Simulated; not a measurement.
A generator proposed this cell of GePt₃.

```cif
data_structure
_symmetry_space_group_name_H-M 'Cmmm'
_symmetry_Int_Tables_number 65
_cell_length_a 5.8149
_cell_length_b 7.0182
_cell_length_c 3.6979
_cell_angle_alpha 90.000
_cell_angle_beta 90.000
_cell_angle_gamma 90.000
_cell_volume 150.91
loop_
_atom_site_label
_atom_site_type_symbol
_atom_site_symmetry_multiplicity
_atom_site_Wyckoff_symbol
_atom_site_fract_x
_atom_site_fract_y
_atom_site_fract_z
_atom_site_occupancy
Ge1 Ge 2 d 0.00000 0.00000 0.50000 1
Pt1 Pt 4 f 0.25000 0.25000 0.50000 1
Pt2 Pt 2 c 0.50000 0.00000 0.50000 1
```

Theory: DFT PBE, scalar-relativistic, plane waves, PAW. Settings: cutoff 420 eV, Γ-centred mesh 4×4×6 on the computed 4-atom cell, Gaussian smearing of 0.10 eV; no spin polarisation.

Energies over the elements count from the elements' standard structures at the same level, with no fitted energy shifts.

Task: What does a single point on this coarse mesh give?

Result: The pressure is 55.1 GPa (the mean over three directions, positive in compression), the largest force is 0.00 eV/Å (symmetry fixes the atoms), and the energy is +1.47 eV/atom against the elements. The shortest distance is 2.28 Å.

Task: Is it a good guess?

Result: A poor one: relaxing gains about 1.5 eV/atom (the start's value is from the coarse mesh, so the gain is rough) in 22 ionic steps and ends at −0.01 eV/atom on the finer mesh. The symmetry goes from Cmmm (No. 65) to P6/mmm (No. 191). The volume per atom shrinks by 9.6 %, from 18.9 to 17.1 Å³. The shortest distance goes from 2.28 Å (Ge–Pt and Pt–Pt) to 2.69 Å (Ge–Pt and Pt–Pt). Conventional cell: a = 5.381 Å, c = 2.721 Å. Ge has 6 Pt at 2.69 Å and 2 Ge at 2.72 Å; around Pt lie 6 Pt at 2.69–2.72 Å and 2 Ge at 2.69 Å.

The last run used a 12×12×16 mesh (in the run's order of axes) for its 4-atom cell and Gaussian smearing of 0.10 eV. For metals, differences of a few meV/atom aren't resolved. These runs have no spin–orbit coupling, which can matter for Pt. The relaxation can't lower the symmetry of the start, and the grade says only how near the guess is to its own end. A structure relaxed within its symmetry needn't be a true minimum. Another cell of GePt3 relaxed alike, in R-3m, lies 85 meV/atom lower, so this cell isn't the stable form at this level.

Wall-clock times with 4 atoms in the input, where recorded: PBE single point, 2.3 s; PBE cell relaxation (3 runs), 41 to 54 s each. They ran on one thread of Intel Xeon 6975P-C (Granite Rapids). Launch command: `dft run input.yaml --threads 1 --pin off --max-ram 2560MiB --backend cpu --events-out ev --progress --plain --runs-dir out`. This isn't a like-for-like benchmark. The hosts were shared with other jobs. The program was a development build.
